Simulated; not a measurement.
Relaxed sheet of HgTe (a trial structure of the honeycomb type), cell area A = 19.099 Å²:

```xyz
2
Lattice="4.6961 0.0000 0.0000 -2.3480 4.0669 0.0000 0.0000 0.0000 28.0000" Properties=species:S:1:pos:R:3 pbc="T T F"
Hg    0.0000    2.7113   14.2744
Te    2.3480    1.3556   13.7256
```

Method: DFT PBE+D3(BJ), scalar-relativistic, plane waves, PAW. Cutoff 420 eV; k points 12×12×1 on the computed 2-atom cell (Γ-centred); Gaussian smearing, width 0.01 eV; no spin polarisation. No periodic images along c.

Under strain along x with y held, atoms relaxed, stress positive in compression; ΔE is the free energy at this smearing, of which the stress is the derivative:

```
strain (%)  σxx (N/m)  σyy (N/m)  ΔE (meV/cell) thickness (Å)
        -2      0.549      0.301           6.45          0.593
        +2     -0.451     -0.256           5.83          0.491
```

Task: Which in-plane elastic constants follow from the stresses?

Result: Central differences over Δε = 0.04 give C11 = 25.0 N/m from the stress along the strain and C12 = 13.9 N/m from the stress across it. The sheet is hexagonal, so C22 = C11: Poisson's ratio is C12/C11 = 0.56, Young's modulus (C11² − C12²)/C11 = 17 N/m and the shear modulus (C11 − C12)/2 = 5.5 N/m.

Task: Do the energies agree?

Result: The second difference [ΔE(−ε) + ΔE(+ε)]/(A·ε²) = (6.45 + 5.83) meV/(19.099 Å² × 0.0004) × 16.02 N/m per eV/Å² = 25.8 N/m should equal C11 = 25.0 N/m; they differ by 3.0 %, so the constants are uncertain by about that much (finite strain steps and the basis changing with the cell). The stress in compression and in tension differ in size because of the third-order constants.

Task: The unstrained thickness between the outer atoms is 0.549 Å. How does it respond?

Result: d ln t/dε = (0.491 − 0.593)/(0.549 × 0.04) = -4.64: the sheet thins as it is stretched, as its bonds turn towards the plane.

The sheet is soft in the plane, and softer in shear than in area change: C12 is more than half of C11, which leaves a shear modulus of only 5.5 N/m. Long, polar Hg–Te bonds with diffuse valence orbitals resist stretching weakly, and their limited directionality probably gives little resistance to bond-angle changes, hence the large Poisson's ratio. Buckling isn't the source of that ratio. By symmetry, its linear response couples to area change and not to shear, so flattening lowers C11 and C12 equally and in fact reduces their quotient.

The strong relative thinning is largely geometric, since in a shallow buckle a small bond rotation removes a large fraction of the height. It is nevertheless weaker than rotation at fixed bond length would give, so the bonds must lengthen as well as tilt. The constants satisfy the conditions for stability against small homogeneous in-plane strains, but this doesn't establish stability against finite-wavelength phonons or reconstruction into a larger cell.

Wall-clock times with 2 atoms in the input, where recorded: PBE+D3(BJ) cell relaxation, 2.6 min on one thread of Intel Xeon Platinum 8259CL (Skylake/Cascade Lake); PBE+D3(BJ) relaxation (3 runs), 3 to 4.6 min each on one thread of Arm Neoverse V1. Launch command: `dft run input.yaml --threads 1 --pin off --max-ram 2560MiB --backend cpu --events-out ev --progress --plain --runs-dir out`. The times give a sense of scale, and aren't a controlled comparison. The hosts were shared with other jobs. The program was a development build.
